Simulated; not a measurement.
An input:

```yaml
crystal:
  lattice:
    - [-1.4991761207, 1.4991761207, 1.4991761207]
    - [1.4991761207, -1.4991761207, 1.4991761207]
    - [1.4991761207, 1.4991761207, -1.4991761207]
  atoms:
    - { symbol: V, position: [0.0, 0.0, 0.0] }
hamiltonian:
  xc: pbe
  pseudopotentials:
    kind: paw
    paw:
      V: "pseudopotentials/V.paw"
basis:
  ecutwfc: 420
  fft_grid_basis: typed
kpoints:
  mp_grid: { grid: [15, 15, 15], shift: [0, 0, 0] }
magnetization:
  spin_polarized: false
scf:
  occupations: { method: gaussian, width: 0.03 }
  lower_state_search: "off"
output:
  stress: true
```

Output

```
Engine: dft, x86_64-unknown-linux-gnu
Pseudopotentials: kind: paw
Pseudopotential: V, paw, valence charge 13, recommended cutoff 420 eV (normal) 
Functional definition: PBE
  parameter kappa = 0.804
  parameter beta = 0.06672455060314922
  exchange = pbe_x(kappa = kappa, mu = beta*pi^2/3)
  correlation = pbe_c(beta = beta)
Crystal: 1 atoms, lattice volume = 13.478 Å³
Basis set: ecut = 420 eV, 249 PW (Γ)
Bands: 11, of which v1, the nominal top of the filled ones, is band 7 counted from 1 (6 counted from 0)
Symmetry: 48 space group operations
Space group: Im-3m (ITA 229), of the structure as read, at distance tolerance 2.4e-5 Å
k-points: 120 of 3375
Non-local potential: V, projectors of the file, l = 0: 3, l = 1: 2, l = 2: 3, l = 3: 1
PAW form: soft (Blöchl's): semilocal exchange-correlation on the pseudo side does not see the compensation charge
PAW one-centre angular grid: V, 590 points (default); XC on 64 Gauss nodes
Initial density: superposition of atomic densities (neutral atoms: chi_scale 0, normalization atom), corrected by the library's trained network
Initial wavefunctions: pseudopotential atomic-orbital guess
Functional: x = pbe(κ = 0.804, μ = 0.2195149727645171), c = pbe(β = 0.06672455060314922)
SCF iter   1: F=—  HF=-2912.414189 eV  |F-HF|=—  |Δ(HF+E_count)|=         —  Δρ=5.15e-3  dr2=9.60e-4  ethr=1.77e-3  ⟨swp⟩=4.0  Hψ=6401  notcnv=0
SCF iter   2: F=—  HF=-2912.414212 eV  |F-HF|=—  |Δ(HF+E_count)|=   2.27e-5  Δρ=2.58e-3  dr2=2.37e-4  ethr=7.38e-6  ⟨swp⟩=1.7  Hψ=2413  notcnv=0
SCF iter   3: F=—  HF=-2912.414298 eV  |F-HF|=—  |Δ(HF+E_count)|=   8.58e-5  Δρ=8.66e-4  dr2=7.89e-5  ethr=1.83e-6  ⟨swp⟩=2.0  Hψ=1452  notcnv=0
SCF iter   4: F=—  HF=-2912.414268 eV  |F-HF|=—  |Δ(HF+E_count)|=   3.02e-5  Δρ=2.85e-5  dr2=3.78e-8  ethr=6.07e-7  ⟨swp⟩=2.9  Hψ=2059  notcnv=0
iter 5 did not close the SCF: its close was put off for the readings that it lacked (scf_convergence_deferred on its scf_iter line)
SCF iter   5: F=-2912.414268 eV  HF=-2912.414268 eV  |F-HF|=1.76e-8  |Δ(HF+E_count)|=   2.99e-8  Δρ=1.60e-5  dr2=2.44e-8  ethr=2.91e-10  ⟨swp⟩=2.0  Hψ=2039  notcnv=0
SCF iter   6: F=-2912.414268 eV  HF=-2912.414268 eV  |F-HF|=2.36e-11  |Δ(HF+E_count)|=   6.29e-9  Δρ=9.71e-7  dr2=4.83e-11  ethr=1.87e-10  ⟨swp⟩=1.6  Hψ=3919  notcnv=0
SCF 1 converged in 6 iterations: F = -2912.414268 eV  dr2 = 4.83e-11
SCF converged after 6 iterations
Free energy (F): -2912.414268 eV
Harris-Foulkes:  -2912.414268 eV  (|F-HF|=2.36e-11)
Internal energy: -2912.413625 eV  (E = F + TS)
E sigma→0 (E₀):  -2912.413946 eV
Entropy (-TS):   -0.000643 eV (-0.643 meV/atom)
Fermi energy:    16.507618 eV
--- Per-component energies (eV) ---
  E_band       = -144.511675
  E_kinetic    = 336.449512
  E_local      = -894.217269  (includes V_loc(G=0)·N_el)
  E_nonlocal   = -45.597089
  E_hartree    = 411.043081
  E_xc         = -130.520463
  E_vxc        = -165.474323  (∫ρ·V_xc dr)
  E_paw        = -1112.723741  (= ΣΔE_a)
  E_vpaw       = -197.758699  (= ΣTr[D̂ρ^β])
  E_aug_tail   = 0.000254  (compensation charges beyond the density's cutoff)
  E_ewald      = -1476.847910
  E_smearing   = -0.000643  (= −TS)
  E_closure    = 0.000000  (closes the sum)
  Σ components = -2912.414268   (vs F -2912.414268, Δ=0.00e0)
--- Stress (GPa, compression-positive) ---
       -0.617619      -0.000000       0.000000
       -0.000000      -0.617619      -0.000000
        0.000000       0.000000      -0.617619
  P = ⅓ Tr σ = -0.6176 GPa (-6.176 kbar)
```

Launched by

```sh
dft run input.yaml --threads 1 --pin off --max-ram 3584MiB --backend cpu --events-out ev --progress --plain --runs-dir out
```

On 1 thread of Intel(R) Xeon(R) Platinum 8259CL CPU @ 2.50GHz (Skylake/Cascade Lake) (shared host) this took about 1.8 s of wall time and 1.8 s of CPU time.
